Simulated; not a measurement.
**CsTlCl2 in 5 trial structures**

CsTlCl2 was placed in 5 structures, borrowed from other compounds or built from prototypes, and relaxed with PBEsol and then r2SCAN+rVV10 in a plane-wave code, symmetry kept. Energies are static, from a final single point; gaps are the least over its mesh and special points. Simulated, non-magnetic, generated structures, which need not be known phases.

```tsv
start	ends in	volume (Å³/atom)	energy, r2SCAN+rVV10 (meV/atom)	gap, r2SCAN+rVV10 (eV)	shaken (PBEsol)
AlCuO2 type (No. 166)	R-3m	50.69	306	2.17	falls 221 meV
LiGaO2 type (No. 166)	R-3m	36.49	20	3.80	returns (8 atoms)
MgZrN2 type (No. 141)	I4_1/amd	36.72	26	4.00	falls 3 meV
GaCuS2 type (No. 122)	I-42d	50.05	180	3.73	returns (8 atoms)
NaAlTe2 type (No. 140)	I4/mcm	31.03	0	2.96	falls 15 meV
```
Energies count from the lowest cell; the last column tells what a randomly displaced small cell does when relaxed without symmetry, which tests only the distortions that fit it.

Of the symmetric cells the lowest is the one started from NaAlTe2 type (No. 140), which ends in I4/mcm (No. 140), 20 meV an atom below the next (LiGaO2 type (No. 166)). PBEsol's relaxations put the cell from LiGaO2 type (No. 166) lowest instead. With PBEsol some shaken cells land within 15 meV an atom of the lowest symmetric one. Other structures, not tried here, could lie lower.

The cells shaken are PBEsol's, whose volumes can differ from those tabled by ten per cent. The falls are PBEsol's, in meV an atom on the shaken cell's own mesh; a cell that falls isn't a minimum, and its place in the table may change once it distorts.

The cells in order of energy (the first three):
- NaAlTe2 type (No. 140): I4/mcm, 31.03 Å³ an atom. Cs is surrounded by 8 Cl at 3.44 Å; Tl is surrounded by 8 Cl at 3.26–3.61 Å; Cl is surrounded by 4 Tl at 3.26–3.61 Å and 4 Cs at 3.44 Å.
- LiGaO2 type (No. 166): R-3m, 36.49 Å³ an atom. Cs is surrounded by 6 Cl at 3.42 Å; Tl is surrounded by 6 Cl at 3.22 Å; Cl is surrounded by 3 Tl at 3.22 Å and 3 Cs at 3.42 Å.
- MgZrN2 type (No. 141): I4_1/amd, 36.72 Å³ an atom. Cs has 6 Cl at 3.33–3.46 Å; Tl has 6 Cl at 3.15–3.33 Å; Cl has 3 Tl at 3.15–3.33 Å and 3 Cs at 3.33–3.46 Å.

The lowest symmetric cell:
```
CELL_PARAMETERS angstrom
-3.96568 3.96568 3.94645
3.96568 -3.96568 3.94645
3.96568 3.96568 -3.94645
ATOMIC_POSITIONS crystal
Cs 0.75000 0.75000 0.00000
Cs 0.25000 0.25000 0.00000
Tl 0.25000 0.75000 0.50000
Tl 0.75000 0.25000 0.50000
Cl 0.23082 0.73082 0.96164
Cl 0.73082 0.76918 0.50000
Cl 0.26918 0.23082 0.50000
Cl 0.76918 0.26918 0.03836
```

Spin-orbit coupling is left out; in compounds of Pb, Bi, Tl or Hg it can lower a gap by up to about 1 eV, split its edges or invert the bands.

Wall time of the runs with 4 to 8 atoms in the input: r2SCAN+rVV10 single point (5 runs), 16 to 47 s each; PBEsol relaxation (10 runs), 14 s to 2.4 min each; r2SCAN+rVV10 relaxation (5 runs), 46 s to 2.3 min each. They ran on 2 to 4 threads of various AMD EPYC and Arm Neoverse processors. Launch command of the longest: `dft run input.yaml --threads 2 --pin off --max-ram 2211MiB --backend cpu --events-out ev --progress --plain --runs-dir out`. The times give a sense of scale, and aren't a controlled comparison. The hosts were shared, and the program was a development build.
